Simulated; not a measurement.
# Relaxing SnSb₃

Level of theory: DFT PBE, scalar-relativistic, plane waves, PAW. Cutoff 420 eV, Γ-centred k mesh, Gaussian smearing, no spin polarisation in the final step.

SnSb₃ was placed on the AlF3 structure type (R-3c, No. 167), with Sn in place of Al, Sb in place of F, at a guessed volume.

```
CELL_PARAMETERS angstrom
3.44823 1.99084 5.80298
-3.44823 1.99084 5.80298
0.00000 -3.98168 5.80298
ATOMIC_POSITIONS crystal
Sn 0.50000 0.50000 0.50000
Sn 0.00000 0.00000 0.00000
Sb 0.17750 0.32250 0.75000
Sb 0.75000 0.17750 0.32250
Sb 0.32250 0.75000 0.17750
Sb 0.82250 0.67750 0.25000
Sb 0.25000 0.82250 0.67750
Sb 0.67750 0.25000 0.82250
```

Cell and atoms relax at zero pressure; the relaxation can't lower the symmetry of the start. After a coarse first stage the cell is made exact in the group found at 0.06 Å.

Energies over the elements count from the elements' standard structures at the same level, with no empirical corrections.

(1) Describe the relaxed structure.

(2) What are its volume, energy, density and gap?

Results:

(1) It keeps R-3c (No. 167), but not the shape of the type it started on. Conventional cell: a = 7.364 Å, c = 15.148 Å. Around Sn lie 6 Sb at 3.09 Å; Sb is coordinated by 2 Sn at 3.09 Å and 4 Sb at 3.18–3.30 Å.

```cif
data_structure
_symmetry_space_group_name_H-M 'R-3c:H'
_symmetry_Int_Tables_number 167
_cell_length_a 7.3639
_cell_length_b 7.3639
_cell_length_c 15.1479
_cell_angle_alpha 90.000
_cell_angle_beta 90.000
_cell_angle_gamma 120.000
_cell_volume 711.37
loop_
_atom_site_label
_atom_site_type_symbol
_atom_site_symmetry_multiplicity
_atom_site_Wyckoff_symbol
_atom_site_fract_x
_atom_site_fract_y
_atom_site_fract_z
_atom_site_occupancy
Sn1 Sn 6 b 0.33333 0.66667 0.16667 1
Sb1 Sb 18 e 0.58273 0.66667 0.41667 1
```

(2) The volume per atom is 29.64 Å³. The density is 6.78 g/cm³, the energy over the elements is 0.20 eV/atom and the gap on the 6×6×6 mesh is 0 eV (a metal).

The final run used a 6×6×6 mesh on its 8-atom cell and 0.10 eV smearing. The k mesh leaves about 4 meV/atom of noise in metals. Spin–orbit coupling is left out. Symmetry constrained the relaxation, so the result can be a saddle point.

Cost: 3 runs of about 11 core-minutes in all, on Arm Neoverse V1 (shared hosts).